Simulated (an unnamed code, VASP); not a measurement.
**BeS: VASP beside the unnamed code**

```
CELL_PARAMETERS angstrom
0.00000 2.54423 2.54423
2.54423 0.00000 2.54423
2.54423 2.54423 0.00000
ATOMIC_POSITIONS crystal
Be 0.00000 0.00000 0.00000
S 0.50000 0.50000 0.50000
```

Change from the starting cell: species swapped into the TePb type (Fm-3m, No. 225).

Alike in both runs: task relaxation of cell and atoms; functional PBE; k mesh 6 × 6 × 6; occupations gaussian, width 0.1 eV; no spin polarisation.

|  | VASP | unnamed code |
| --- | --- | --- |
| version | VASP 6.6.1 | unnamed code |
| potentials or method | VASP PAW PBE potentials, release 64 (Be, S) | scalar-relativistic, plane waves, PAW |
| plane-wave cutoff (eV) | 600 | 420 |
| valence electrons in the cell | 8 | 8 |

|  | VASP | unnamed code | unnamed code less VASP |
| --- | --- | --- | --- |
| gap on the k mesh at the Fermi level, each at its own relaxed structure (eV) | 0.98 | 0.97 | -0.007 |
| relaxed volume (Å³/atom) | 12.43 | 12.43 | +0.001 |
| relaxed cell length with the largest relative difference (Å) | 3.276 | 3.276 | +0.0001 |
| energy change over the relaxation (meV/atom) | -279 | -278 | +0.9 |

Caveats: the volume moved by over 15 % (VASP). A k mesh can miss the band edges.

Time and hardware:

- unnamed code: 2.5 s of wall time on 1 thread of an Intel Xeon Platinum 8488C (Sapphire Rapids), started by `dft run input.yaml --threads 1 --pin off --max-ram 2560MiB --backend cpu --events-out ev --progress --plain --runs-dir out`.

Each time is that of a single run on a host shared with other jobs, which can slow it. The unnamed code's time covers its whole relaxation, of 6 steps. The unnamed code was a development build.
